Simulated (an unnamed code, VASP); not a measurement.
Two plane-wave programs on FeBiO3

```
Fe O Bi
1.0
     3.89210    0.00000    0.00000
     0.00000    3.89210    0.00000
     0.00000    0.00000    3.89210
Fe O Bi
1 3 1
Cartesian
  0.0000 0.0000 0.0000
  1.9460 0.0000 0.0000
  0.0000 1.9460 0.0000
  0.0000 0.0000 1.9460
  1.9460 1.9460 1.9460
```

The cell was built by a generator and needn't be a form met in nature.

Alike in both runs: task single point; functional PBE; k mesh 6 × 6 × 6; collinear spin; Hubbard terms Fe d U = 3.11 eV.

|  | VASP | unnamed code |
| --- | --- | --- |
| version | VASP 6.6.1 | unnamed code |
| potentials or method | VASP PAW PBE potentials, release 64 (Fe, O, Bi_d) | PAW plane waves |
| plane-wave cutoff (eV) | 520 | 420 |
| occupations | fermi-dirac, width 0.1 eV | fermi-dirac |
| valence electrons in the cell | 41 | 49 |

|  | VASP | unnamed code | unnamed code less VASP |
| --- | --- | --- | --- |
| pressure (GPa) | 5.8 | 6.5 | +0.75 |
| net moment per atom (μB) | 0.97 | 0.93 | -0.044 |
| size of the moment on the site where the two differ most (μB) | 4.22 | 3.72 | -0.500 |

Site moments also hang on the region over which each program counts them. The programs project onto different local orbitals, so the same U acts differently. The two sets of potentials don't hold the same shells in valence. The unnamed code warned: «filled_band_counts_differ_across_k_points».

Caveats: a cell with one magnetic atom can't hold antiferromagnetic order, which such compounds often take. The state reached can hang on the start; a lower one may exist.
